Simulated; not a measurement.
**CsHg2: from a trial structure to a relaxed crystal**

These are results of an electronic-structure code, DFT PBE, scalar-relativistic, plane waves, PAW, not measurements. Cutoff 420 eV, Γ-centred k mesh, Gaussian smearing, no spin polarisation in the final step.

CsHg2 was placed on the fluorite structure type (Fm-3m, No. 225), with Cs in place of Ca, Hg in place of F, at a guessed volume.

```yaml
crystal:
  lattice:
    - [0.00000, 3.86838, 3.86838]
    - [3.86838, 0.00000, 3.86838]
    - [3.86838, 3.86838, 0.00000]
  atoms:
    - { symbol: Cs, position: [0.00000, 0.00000, 0.00000] }
    - { symbol: Hg, position: [0.25000, 0.25000, 0.25000] }
    - { symbol: Hg, position: [0.75000, 0.75000, 0.75000] }
```

Cell and atoms relax at zero pressure; the relaxation can't lower the symmetry of the start. After a coarse first stage the cell is made exact in the group found at 0.06 Å.

Energies over the elements count from the elements' standard structures at the same level, with no empirical corrections.

Task: Describe the relaxed structure.

Result: It keeps Fm-3m (No. 225). The result has the fluorite structure. Conventional cell: a = 8.771 Å. Cs is coordinated by 8 Hg at 3.80 Å; around Hg lie 4 Cs at 3.80 Å and 6 Hg at 4.39 Å.

```xyz
3
Lattice="0.0000 4.3855 4.3855 4.3855 0.0000 4.3855 4.3855 4.3855 0.0000" Properties=species:S:1:pos:R:3 pbc="T T T"
Cs    0.0000    0.0000    0.0000
Hg    2.1928    2.1928    2.1928
Hg    6.5783    6.5783    6.5783
```

Task: What are its volume, energy, density and gap?

Result: The volume per atom is 56.23 Å³. The density is 5.26 g/cm³. The energy over the elements is -0.11 eV/atom and the gap on the 10×10×10 mesh is 0 eV (a metal).

The final run used a 10×10×10 mesh on its 3-atom cell and 0.10 eV smearing. For metals, differences of a few meV/atom aren't resolved. Spin–orbit coupling is left out. Symmetry constrained the relaxation, so the result can be a saddle point. The steps took of the order of 60 core-seconds in all.

Cost: 3 runs of about 0.93 core-minutes in all, on Arm Neoverse V2 (shared hosts).